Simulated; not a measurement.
Sb, hcp: geometry optimisation

All numbers below come from an electronic-structure code, DFT, LDA (PW92), plane waves (420 eV) with PAW, scalar-relativistic. The PAW files were generated under PBE, with cores re-solved for the functional.

k-point mesh 11×11×6, Fermi-Dirac smearing 0.1 eV, no spin polarisation. Cell and atoms relax.

Starting structure:

```xyz
2
Lattice="3.3750 0.0000 0.0000 -1.6875 2.9228 0.0000 0.0000 0.0000 5.5113" Properties=species:S:1:pos:R:3 pbc="T T T"
Sb    0.0000    1.9485    1.3778
Sb    1.6875    0.9743    4.1335
```

Task: What cell does the relaxation end in?

Result: P6_3/mmc with a = 3.296 Å, c = 5.449 Å (c/a = 1.653); 25.63 Å³ per atom against 27.18 at the start (-5.7 %).

Task: How much energy does the relaxation gain?

Result: 19.1 meV per atom.

The run behind this (2 atoms in its input) took 6 s on 2 threads of Intel Xeon Platinum 8375C (Ice Lake). The host was shared with other jobs. The program was a development build.
